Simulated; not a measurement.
# Mg₃BH₃O₆ — Mg-25 NMR of the central transition

Cell: a Materials Project structure (computed, not necessarily an observed phase) whose atoms were relaxed with PBE, the cell held.

Space group P6_3/m (No. 176); a = 9.1164, c = 3.2062 Å, γ = 120.00°.

| site | Wyckoff | site symmetry | x | y | z |
| --- | --- | --- | --- | --- | --- |
| Mg | 6h | m.. | 0.6236 | 0.6571 | 0.7500 |
| B | 2c | -6.. | 0.3333 | 0.6667 | 0.2500 |
| H | 6h | m.. | 0.1679 | 0.1716 | 0.7500 |
| O15 | 6h | m.. | 0.3987 | 0.8423 | 0.2500 |
| O17 | 6h | m.. | 0.9149 | 0.2069 | 0.2500 |

One atom of each set is listed.

Level of theory: DFT, r2SCAN, plane waves and PAW, scalar-relativistic, 500 eV cutoff, Γ-centred 3×3×7 k-points, Fermi–Dirac smearing 0.02 eV.

Mg-25 has I = 5/2 and Q = 199.4 mb (Pyykkö 2018); at 16.4 T its Larmor frequency is ν₀ = 42.8 MHz. Only the quadrupole interaction is simulated: positions count from each site's isotropic chemical shift, and J coupling is left out, as are shift anisotropy and dipolar coupling, which fast spinning averages.

Simulated pattern of one Mg site (fast magic-angle spinning, Gaussian broadening 0.1 kHz):

(offset (kHz), height): (-4.365, 0), (-4.227, 1), (-4.089, 7), (-3.952, 7), (-3.814, 7), (-3.676, 8), (-3.538, 8), (-3.401, 8), (-3.263, 8), (-3.125, 9), (-2.987, 13), (-2.849, 36), (-2.712, 45), (-2.574, 55), (-2.436, 85), (-2.298, 79), (-2.161, 62), (-2.023, 57), (-1.885, 54), (-1.747, 54), (-1.610, 54), (-1.472, 56), (-1.334, 59), (-1.196, 65), (-1.059, 78), (-0.921, 100), (-0.783, 76), (-0.645, 63), (-0.508, 56), (-0.370, 39), (-0.232, 2), (-0.094, 0)

Q: Which |C_Q| and η does the pattern imply?

A: The pattern spans 3.85 kHz before broadening and its centre of gravity is at -1.69 kHz, which fixes P_Q; the places of the horns and steps fix η. That gives P_Q = 3.47 MHz, |C_Q| = 3.43 MHz and η = 0.25. The sign of C_Q can't be read from the pattern.

At this cell the r2SCAN pressure is -5 GPa, so with r2SCAN the cell would shrink if it were relaxed. The entry's cell may itself be off. The largest force is 0.4 eV/Å, so the atoms aren't at the calculated equilibrium and relaxing them would move these values.

Cost: the run behind this (26 atoms in its input) needed 38 s on one thread of Intel Xeon Platinum 8488C (Sapphire Rapids). Launch command: `dft run input.yaml --threads 1 --pin off --max-ram 2560MiB --backend cpu --events-out ev --progress --plain --runs-dir out`. The host was shared, and the program was a development build.
